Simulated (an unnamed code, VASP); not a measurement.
Two plane-wave programs on CuO

Contents of INCAR:

```
SYSTEM = CuO
PREC     = Accurate       ! precision mode
ENCUT    = 520            ! plane-wave cutoff, eV
EDIFF    = 1E-7           ! SCF threshold, eV
ISMEAR   = -1             ! smearing method
SIGMA    = 0.05           ! smearing width, eV
LREAL    = .False.        ! projectors in reciprocal space
LASPH    = .True.         ! aspherical terms in the spheres
NELM     = 150            ! most SCF steps
ALGO     = Normal         ! electronic algorithm
ISIF     = 2              ! what is computed and relaxed
LWAVE    = .False.        ! write WAVECAR
LCHARG   = .True.         ! write CHGCAR
LMAXMIX  = 4              ! l up to which the mixer works
LDAU     = .True.         ! DFT+U
LDAUTYPE = 2            
LDAUL    = 2 -1           ! shell
LDAUU    = 5.3 0          ! U, eV
LDAUJ    = 0 0          
LDAUPRINT= 1            
GGA      = CA             ! functional
LELF     = .True.         ! ELF
LVHAR    = .True.       
NBANDS   = 16             ! bands
```

KPOINTS

```
regular mesh
0
Gamma
  10 10 10
  0 0 0
```

File POSCAR:

```
CuO
1.0
    0.0000000000      2.3272527300      2.3272527300
    2.3272527300      0.0000000000      2.3272527300
    2.3272527300      2.3272527300      0.0000000000
Cu O
1 1
Direct
    0.0000000000      0.0000000000      0.0000000000
    0.2500000000      0.2500000000      0.2500000000
```

The input input.yaml:

```yaml
crystal:
  lattice:
    - [0.0, 2.32725273, 2.32725273]
    - [2.32725273, 0.0, 2.32725273]
    - [2.32725273, 2.32725273, 0.0]
  atoms:
    - { symbol: Cu, position: [0.0, 0.0, 0.0] }
    - { symbol: O, position: [0.25, 0.25, 0.25] }
hamiltonian:
  xc: lda
  pseudopotentials: { kind: paw }
  hubbard: { sites: [{ species: Cu, l: d, u_eff: 5.3 }] }
kpoints:
  mp_grid: { grid: [10, 10, 10] }
  band_path:
    path:
      - [[0.0, 0.0, 0.0], [0.5, 0.0, 0.5], [0.5, 0.25, 0.75], [0.375, 0.375, 0.75], [0.0, 0.0, 0.0], [0.5, 0.5, 0.5], [0.625, 0.25, 0.625], [0.5, 0.25, 0.75], [0.5, 0.5, 0.5], [0.375, 0.375, 0.75]]
      - [[0.625, 0.25, 0.625], [0.5, 0.0, 0.5]]
    npoints: 14
scf:
  occupations: { method: fermi_dirac, width: 0.05 }
  n_extra_bands: 6
output:
  forces: true
  stress: true
  eigenvalues: true
  fatbands: false
  write_density: true
  write_potential: true
  elf: true
  volumetric_format: npy
```

Measurements of this composition are mostly on another form, of space group No. 15.

Alike in both runs: functional LDA; k mesh 10 × 10 × 10; occupations fermi-dirac, width 0.05 eV; no spin polarisation; Hubbard terms Cu d U = 5.3 eV.

|  | VASP | unnamed code |
| --- | --- | --- |
| version | VASP 6.6.1 | unnamed code |
| potentials or method | VASP PAW LDA potentials, release 64 (Cu, O) | unnamed-code PAW |
| plane-wave cutoff (eV) | 520 | 420 |
| valence electrons in the cell | 17 | 25 |
| task | single point | band structure |

The unnamed code gave:

| Item | Value |
| --- | --- |
| gap on the k mesh at the Fermi level (eV) | none |
| pressure (GPa) | -17.6 |

Task: What did VASP give for the same quantities?

Result: gap on the k mesh at the Fermi level (eV): none; pressure (GPa): -21.6.

The programs project onto different local orbitals, so the same U acts differently. A gap of «none» marks a metal or a gap that the smearing closes. The two sets of potentials don't hold the same shells in valence.

Caveats: an odd number of electrons without spin polarisation forces a metal; a magnetic or distorted state may lie lower; the run has no spin polarisation; U without spin polarisation on a metal has little footing; the pressure holds a Pulay correction of +0.8 GPa for the finite cutoff (unnamed code); the PAW data sets come from PBE, with cores solved anew for the run's functional, which leaves a small shift of forces and pressure (unnamed code).

Time and hardware:

|  | VASP | unnamed code |
| --- | --- | --- |
| wall time | not given | 3.6 s |
| run on | 1 core | 2 threads |
| processor | AMD EPYC 9R45 (Zen 5) | Arm Neoverse V1 |
| launch command | `mpirun -np 1 vasp_std > vasp.out` | `dft run input.yaml --threads 2 --pin off --max-ram 5632MiB --backend cpu --events-out ev --progress --plain --runs-dir out` |

Each time is that of a single run on a host shared with other jobs, which can slow it. A time includes anything else that the run computed. The unnamed code was a development build. These times show the scale of the cost.
